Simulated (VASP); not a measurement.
# ZrO₂: anharmonic free energy of a molecule in internal coordinates

ZrO₂, molecule in box, 3 atoms in the cell. PBE, thermodynamic integration from a harmonic reference in internal coordinates; PAW potentials O, Zr_sv (PBE set).

Temperature (K): 300; Time per coupling point (ps): 150; Force field (from an earlier run): trained on the fly.

## Input

INCAR.step1:
```
SYSTEM = ZrO2
ANDERSEN_PROB= 0.014        
ENCUT    = 400            ! plane-wave cutoff, eV
IBRION   = 0              ! ionic algorithm
ISIF     = 2              ! what is computed and relaxed
ISMEAR   = 0              ! smearing method
ISYM     = 0            
LCHARG   = .FALSE.        ! write CHGCAR
LWAVE    = .FALSE.        ! write WAVECAR
MDALGO   = 1            
ML_LMLFF = .TRUE.       
ML_MODE  = run          
ML_OUTBLOCK= 10           
NSW      = 214290         ! ionic steps
NWRITE   = 0            
POTIM    = 0.7            ! step
PREC     = Normal         ! precision mode
RANDOM_SEED= 137693 0 0   
SIGMA    = 0.05           ! smearing width, eV
TEBEG    = 300          
TILAMBDA = 0.019855      
```

INCAR.step2, as INCAR.step1 but for:
```
- RANDOM_SEED = 137693 0 0
- TILAMBDA = 0.019855
+ RANDOM_SEED = 324263 0 0
+ TILAMBDA = 0.101667
```

INCAR.step3 to INCAR.step8 change the same tags again: RANDOM_SEED = 455211 0 0, 710747 0 0, 126851 0 0, 230417 0 0, 409921 0 0, 109035 0 0; TILAMBDA = 0.237234, 0.408283, 0.591717, 0.762766, 0.898333, 0.980145.

KPOINTS:
```
k-points
0
Gamma
  1 1 1
```

ICONST:
```
R 1 3 3
R 2 3 3
A 2 3 1 3
```

POSCAR:
```
ZrO2
   1.00000000000000
     8.0000000000000000    0.0000000000000000    0.0000000000000000
     0.0000000000000000    8.5000000000000000    0.0000000000000000
     0.0000000000000000    0.0000000000000000    7.5000000000000000
  O               Zr
     2     1
Direct
     0.6873724604513685    0.7424976181798235    0.6416618147106621
     0.4938752403925364    0.5036264058794658    0.4710962287998685
     0.5633790250559649    0.5724942223677950    0.6833324790655768
```

Commands (each step's output is kept before the next begins):
```
cat potpaw_PBE.64/O/POTCAR potpaw_PBE.64/Zr_sv/POTCAR > POTCAR
cp ../ML_FF ML_FF
cp ../HESSEMAT HESSEMAT
cp ../POSCAR.min POSCAR
cp INCAR.step1 INCAR
mpirun -np 4 vasp_gam > vasp.out
cp ../POSCAR.min POSCAR
cp INCAR.step2 INCAR
mpirun -np 4 vasp_gam > vasp.out
cp ../POSCAR.min POSCAR
cp INCAR.step3 INCAR
mpirun -np 4 vasp_gam > vasp.out
cp ../POSCAR.min POSCAR
cp INCAR.step4 INCAR
mpirun -np 4 vasp_gam > vasp.out
cp ../POSCAR.min POSCAR
cp INCAR.step5 INCAR
mpirun -np 4 vasp_gam > vasp.out
cp ../POSCAR.min POSCAR
cp INCAR.step6 INCAR
mpirun -np 4 vasp_gam > vasp.out
cp ../POSCAR.min POSCAR
cp INCAR.step7 INCAR
mpirun -np 4 vasp_gam > vasp.out
cp ../POSCAR.min POSCAR
cp INCAR.step8 INCAR
mpirun -np 4 vasp_gam > vasp.out
```

## Result

- Anharmonic free energy (meV a molecule): 51.2
- Standard error (meV a molecule): 0.90

Integrand over the coupling parameter:

| Lambda | Weight | Integrand (meV/atom) | Standard error |
|---|---|---|---|
| 0.0199 | 0.0506 | 21.66 | 1.18 |
| 0.1017 | 0.1112 | 20.82 | 0.87 |
| 0.2372 | 0.1569 | 18.98 | 0.88 |
| 0.4083 | 0.1813 | 18.46 | 0.71 |
| 0.5917 | 0.1813 | 15.81 | 0.97 |
| 0.7628 | 0.1569 | 14.89 | 0.52 |
| 0.8983 | 0.1112 | 13.37 | 0.59 |
| 0.9801 | 0.0506 | 12.87 | 0.49 |

ICONST:
```
R 1 3 3
R 2 3 3
A 2 3 1 3
```

REPORT:
```
TILAMBDA =  0.98014500
                MDALGO =   1
         ANDERSEN_PROB =  0.01400000
               SCALING =       0
                 CNEXP =     9.000   14.000
           RANDOM_SEED =            109035                0                0

   original number of atomic DOF:          6
   number of independent constraints:      0
   number of active DOF:                   6

  Atomic velocities initialized by STEP_tb

========================================
         MD step No.      10
========================================

  >Thermodynamic Integration
              E(lambda=0)       E(lambda=1)         E(1)-E(0)
   e_ti>   -0.21975690E+02   -0.21976695E+02   -0.10050535E-02

  >Harmonic_coord
   hc> R          1.79378         1.78038
   hc> R          1.81542         1.78482
   hc> A          1.84679         1.85794

  >Energies
                    E_tot             E_pot             E_kin               EPS                ES
   e_b>   -0.21922815E+02   -0.21976695E+02    0.53880126E-01    0.00000000E+00    0.00000000E+00

  >Temperature
               T_sim     T_inst
   tmprt>    300.000    208.416

  >Thermostat, num. of collisions:                0

           RANDOM_SEED =            109035              285                0

[... 21427 further written steps ...]

========================================
         MD step No.  214290
========================================

  >Thermodynamic Integration
              E(lambda=0)       E(lambda=1)         E(1)-E(0)
   e_ti>   -0.21972295E+02   -0.21966689E+02    0.56057882E-02

  >Harmonic_coord
   hc> R          1.75266         1.78038
   hc> R          1.76384         1.78482
   hc> A          1.82344         1.85794

  >Energies
                    E_tot             E_pot             E_kin               EPS                ES
   e_b>   -0.21923655E+02   -0.21966689E+02    0.43034061E-01    0.00000000E+00    0.00000000E+00

  >Temperature
               T_sim     T_inst
   tmprt>    300.000    166.462

  >Thermostat, num. of collisions:                0

           RANDOM_SEED =            109035           785845                5
```

REPORT.step1:
```
TILAMBDA =  0.01985500
                MDALGO =   1
         ANDERSEN_PROB =  0.01400000
               SCALING =       0
                 CNEXP =     9.000   14.000
           RANDOM_SEED =            137693                0                0

   original number of atomic DOF:          6
   number of independent constraints:      0
   number of active DOF:                   6

  Atomic velocities initialized by STEP_tb

========================================
         MD step No.      10
========================================

  >Thermodynamic Integration
              E(lambda=0)       E(lambda=1)         E(1)-E(0)
   e_ti>   -0.21958291E+02   -0.21959915E+02   -0.16249288E-02

  >Harmonic_coord
   hc> R          1.82138         1.78038
   hc> R          1.75960         1.78482
   hc> A          1.83801         1.85794

  >Energies
                    E_tot             E_pot             E_kin               EPS                ES
   e_b>   -0.21920971E+02   -0.21959915E+02    0.38944131E-01    0.00000000E+00    0.00000000E+00

  >Temperature
               T_sim     T_inst
   tmprt>    300.000    150.642

  >Thermostat, num. of collisions:                0

           RANDOM_SEED =            137693              285                0

[... 21427 further written steps ...]

========================================
         MD step No.  214290
========================================

  >Thermodynamic Integration
              E(lambda=0)       E(lambda=1)         E(1)-E(0)
   e_ti>   -0.21977297E+02   -0.21936275E+02    0.41021887E-01

  >Harmonic_coord
   hc> R          1.76698         1.78038
   hc> R          1.77690         1.78482
   hc> A          1.92262         1.85794

  >Energies
                    E_tot             E_pot             E_kin               EPS                ES
   e_b>   -0.21837223E+02   -0.21936275E+02    0.99052468E-01    0.00000000E+00    0.00000000E+00

  >Temperature
               T_sim     T_inst
   tmprt>    300.000    383.150

  >Thermostat, num. of collisions:                0

           RANDOM_SEED =            137693           785845                5
```

REPORT.step2:
```
TILAMBDA =  0.10166700
                MDALGO =   1
         ANDERSEN_PROB =  0.01400000
               SCALING =       0
                 CNEXP =     9.000   14.000
           RANDOM_SEED =            324263                0                0

   original number of atomic DOF:          6
   number of independent constraints:      0
   number of active DOF:                   6

  Atomic velocities initialized by STEP_tb

========================================
         MD step No.      10
========================================

  >Thermodynamic Integration
              E(lambda=0)       E(lambda=1)         E(1)-E(0)
   e_ti>   -0.21984542E+02   -0.21984301E+02    0.24099122E-03

  >Harmonic_coord
   hc> R          1.76945         1.78038
   hc> R          1.77276         1.78482
   hc> A          1.90524         1.85794

  >Energies
                    E_tot             E_pot             E_kin               EPS                ES
   e_b>   -0.21848892E+02   -0.21984301E+02    0.13540882E+00    0.00000000E+00    0.00000000E+00

  >Temperature
               T_sim     T_inst
   tmprt>    300.000    523.782

  >Thermostat, num. of collisions:                0

           RANDOM_SEED =            324263              285                0

[... 21427 further written steps ...]

========================================
         MD step No.  214290
========================================

  >Thermodynamic Integration
              E(lambda=0)       E(lambda=1)         E(1)-E(0)
   e_ti>   -0.21998001E+02   -0.21953464E+02    0.44536892E-01

  >Harmonic_coord
   hc> R          1.78376         1.78038
   hc> R          1.77487         1.78482
   hc> A          1.86767         1.85794

  >Energies
                    E_tot             E_pot             E_kin               EPS                ES
   e_b>   -0.21921326E+02   -0.21953464E+02    0.32137825E-01    0.00000000E+00    0.00000000E+00

  >Temperature
               T_sim     T_inst
   tmprt>    300.000    124.314

  >Thermostat, num. of collisions:                0

           RANDOM_SEED =            324263           785845                5
```

REPORT.step3:
```
TILAMBDA =  0.23723400
                MDALGO =   1
         ANDERSEN_PROB =  0.01400000
               SCALING =       0
                 CNEXP =     9.000   14.000
           RANDOM_SEED =            455211                0                0

   original number of atomic DOF:          6
   number of independent constraints:      0
   number of active DOF:                   6

  Atomic velocities initialized by STEP_tb

========================================
         MD step No.      10
========================================

  >Thermodynamic Integration
              E(lambda=0)       E(lambda=1)         E(1)-E(0)
   e_ti>   -0.21976391E+02   -0.21977634E+02   -0.12425831E-02

  >Harmonic_coord
   hc> R          1.81569         1.78038
   hc> R          1.78330         1.78482
   hc> A          1.86092         1.85794

  >Energies
                    E_tot             E_pot             E_kin               EPS                ES
   e_b>   -0.21923747E+02   -0.21977634E+02    0.53886653E-01    0.00000000E+00    0.00000000E+00

  >Temperature
               T_sim     T_inst
   tmprt>    300.000    208.442

  >Thermostat, num. of collisions:                0

           RANDOM_SEED =            455211              285                0

[... 21427 further written steps ...]

========================================
         MD step No.  214290
========================================

  >Thermodynamic Integration
              E(lambda=0)       E(lambda=1)         E(1)-E(0)
   e_ti>   -0.21943067E+02   -0.21910148E+02    0.32919787E-01

  >Harmonic_coord
   hc> R          1.81796         1.78038
   hc> R          1.74073         1.78482
   hc> A          1.84905         1.85794

  >Energies
                    E_tot             E_pot             E_kin               EPS                ES
   e_b>   -0.21859642E+02   -0.21910148E+02    0.50505910E-01    0.00000000E+00    0.00000000E+00

  >Temperature
               T_sim     T_inst
   tmprt>    300.000    195.364

  >Thermostat, num. of collisions:                0

           RANDOM_SEED =            455211           785845                5
```

REPORT.step4:
```
TILAMBDA =  0.40828300
                MDALGO =   1
         ANDERSEN_PROB =  0.01400000
               SCALING =       0
                 CNEXP =     9.000   14.000
           RANDOM_SEED =            710747                0                0

   original number of atomic DOF:          6
   number of independent constraints:      0
   number of active DOF:                   6

  Atomic velocities initialized by STEP_tb

========================================
         MD step No.      10
========================================

  >Thermodynamic Integration
              E(lambda=0)       E(lambda=1)         E(1)-E(0)
   e_ti>   -0.21974147E+02   -0.21975147E+02   -0.10007130E-02

  >Harmonic_coord
   hc> R          1.80088         1.78038
   hc> R          1.81253         1.78482
   hc> A          1.88391         1.85794

  >Energies
                    E_tot             E_pot             E_kin               EPS                ES
   e_b>   -0.21923387E+02   -0.21975147E+02    0.51759804E-01    0.00000000E+00    0.00000000E+00

  >Temperature
               T_sim     T_inst
   tmprt>    300.000    200.215

  >Thermostat, num. of collisions:                0

           RANDOM_SEED =            710747              285                0

[... 21427 further written steps ...]

========================================
         MD step No.  214290
========================================

  >Thermodynamic Integration
              E(lambda=0)       E(lambda=1)         E(1)-E(0)
   e_ti>   -0.21962118E+02   -0.21897093E+02    0.65024434E-01

  >Harmonic_coord
   hc> R          1.73935         1.78038
   hc> R          1.77662         1.78482
   hc> A          1.87562         1.85794

  >Energies
                    E_tot             E_pot             E_kin               EPS                ES
   e_b>   -0.21858604E+02   -0.21897093E+02    0.38489226E-01    0.00000000E+00    0.00000000E+00

  >Temperature
               T_sim     T_inst
   tmprt>    300.000    148.882

  >Thermostat, num. of collisions:                0

           RANDOM_SEED =            710747           785845                5
```

REPORT.step5:
```
TILAMBDA =  0.59171700
                MDALGO =   1
         ANDERSEN_PROB =  0.01400000
               SCALING =       0
                 CNEXP =     9.000   14.000
           RANDOM_SEED =            126851                0                0

   original number of atomic DOF:          6
   number of independent constraints:      0
   number of active DOF:                   6

  Atomic velocities initialized by STEP_tb

========================================
         MD step No.      10
========================================

  >Thermodynamic Integration
              E(lambda=0)       E(lambda=1)         E(1)-E(0)
   e_ti>   -0.21955999E+02   -0.21959389E+02   -0.33903878E-02

  >Harmonic_coord
   hc> R          1.82631         1.78038
   hc> R          1.79064         1.78482
   hc> A          1.84728         1.85794

  >Energies
                    E_tot             E_pot             E_kin               EPS                ES
   e_b>   -0.21924113E+02   -0.21959389E+02    0.35275865E-01    0.00000000E+00    0.00000000E+00

  >Temperature
               T_sim     T_inst
   tmprt>    300.000    136.452

  >Thermostat, num. of collisions:                0

           RANDOM_SEED =            126851              285                0

[... 21427 further written steps ...]

========================================
         MD step No.  214290
========================================

  >Thermodynamic Integration
              E(lambda=0)       E(lambda=1)         E(1)-E(0)
   e_ti>   -0.21981451E+02   -0.21899738E+02    0.81713539E-01

  >Harmonic_coord
   hc> R          1.79951         1.78038
   hc> R          1.75944         1.78482
   hc> A          1.83501         1.85794

  >Energies
                    E_tot             E_pot             E_kin               EPS                ES
   e_b>   -0.21842276E+02   -0.21899738E+02    0.57461802E-01    0.00000000E+00    0.00000000E+00

  >Temperature
               T_sim     T_inst
   tmprt>    300.000    222.271

  >Thermostat, num. of collisions:                0

           RANDOM_SEED =            126851           785845                5
```

REPORT.step6:
```
TILAMBDA =  0.76276600
                MDALGO =   1
         ANDERSEN_PROB =  0.01400000
               SCALING =       0
                 CNEXP =     9.000   14.000
           RANDOM_SEED =            230417                0                0

   original number of atomic DOF:          6
   number of independent constraints:      0
   number of active DOF:                   6

  Atomic velocities initialized by STEP_tb

========================================
         MD step No.      10
========================================

  >Thermodynamic Integration
              E(lambda=0)       E(lambda=1)         E(1)-E(0)
   e_ti>   -0.21977606E+02   -0.21976136E+02    0.14699243E-02

  >Harmonic_coord
   hc> R          1.74615         1.78038
   hc> R          1.78731         1.78482
   hc> A          1.86140         1.85794

  >Energies
                    E_tot             E_pot             E_kin               EPS                ES
   e_b>   -0.21922443E+02   -0.21976136E+02    0.53693078E-01    0.00000000E+00    0.00000000E+00

  >Temperature
               T_sim     T_inst
   tmprt>    300.000    207.693

  >Thermostat, num. of collisions:                0

           RANDOM_SEED =            230417              285                0

[... 21427 further written steps ...]

========================================
         MD step No.  214290
========================================

  >Thermodynamic Integration
              E(lambda=0)       E(lambda=1)         E(1)-E(0)
   e_ti>   -0.21915439E+02   -0.21908141E+02    0.72978411E-02

  >Harmonic_coord
   hc> R          1.84507         1.78038
   hc> R          1.77444         1.78482
   hc> A          1.83333         1.85794

  >Energies
                    E_tot             E_pot             E_kin               EPS                ES
   e_b>   -0.21852841E+02   -0.21908141E+02    0.55299652E-01    0.00000000E+00    0.00000000E+00

  >Temperature
               T_sim     T_inst
   tmprt>    300.000    213.907

  >Thermostat, num. of collisions:                0

           RANDOM_SEED =            230417           785845                5
```

REPORT.step7:
```
TILAMBDA =  0.89833300
                MDALGO =   1
         ANDERSEN_PROB =  0.01400000
               SCALING =       0
                 CNEXP =     9.000   14.000
           RANDOM_SEED =            409921                0                0

   original number of atomic DOF:          6
   number of independent constraints:      0
   number of active DOF:                   6

  Atomic velocities initialized by STEP_tb

========================================
         MD step No.      10
========================================

  >Thermodynamic Integration
              E(lambda=0)       E(lambda=1)         E(1)-E(0)
   e_ti>   -0.21944660E+02   -0.21948218E+02   -0.35582934E-02

  >Harmonic_coord
   hc> R          1.81293         1.78038
   hc> R          1.82369         1.78482
   hc> A          1.85838         1.85794

  >Energies
                    E_tot             E_pot             E_kin               EPS                ES
   e_b>   -0.21923046E+02   -0.21948218E+02    0.25172309E-01    0.00000000E+00    0.00000000E+00

  >Temperature
               T_sim     T_inst
   tmprt>    300.000     97.370

  >Thermostat, num. of collisions:                0

           RANDOM_SEED =            409921              285                0

[... 21427 further written steps ...]

========================================
         MD step No.  214290
========================================

  >Thermodynamic Integration
              E(lambda=0)       E(lambda=1)         E(1)-E(0)
   e_ti>   -0.21988847E+02   -0.21932811E+02    0.56035567E-01

  >Harmonic_coord
   hc> R          1.79584         1.78038
   hc> R          1.78029         1.78482
   hc> A          1.90277         1.85794

  >Energies
                    E_tot             E_pot             E_kin               EPS                ES
   e_b>   -0.21834857E+02   -0.21932811E+02    0.97954908E-01    0.00000000E+00    0.00000000E+00

  >Temperature
               T_sim     T_inst
   tmprt>    300.000    378.904

  >Thermostat, num. of collisions:                0

           RANDOM_SEED =            409921           785845                5
```

Limits: ML_FF is the force field of an earlier training run on this subject; POSCAR.min is its relaxed minimum; HESSEMAT holds the Hessian at that minimum; forces come from a force field fitted to DFT on this subject alone; the box is small, so the result also holds how the molecule's energy changes with its orientation towards its periodic images, which isn't anharmonicity.

VASP 6.6.1 took 580 s on 4 cores (Intel Xeon Platinum 8488C (Sapphire Rapids)), a shared host.
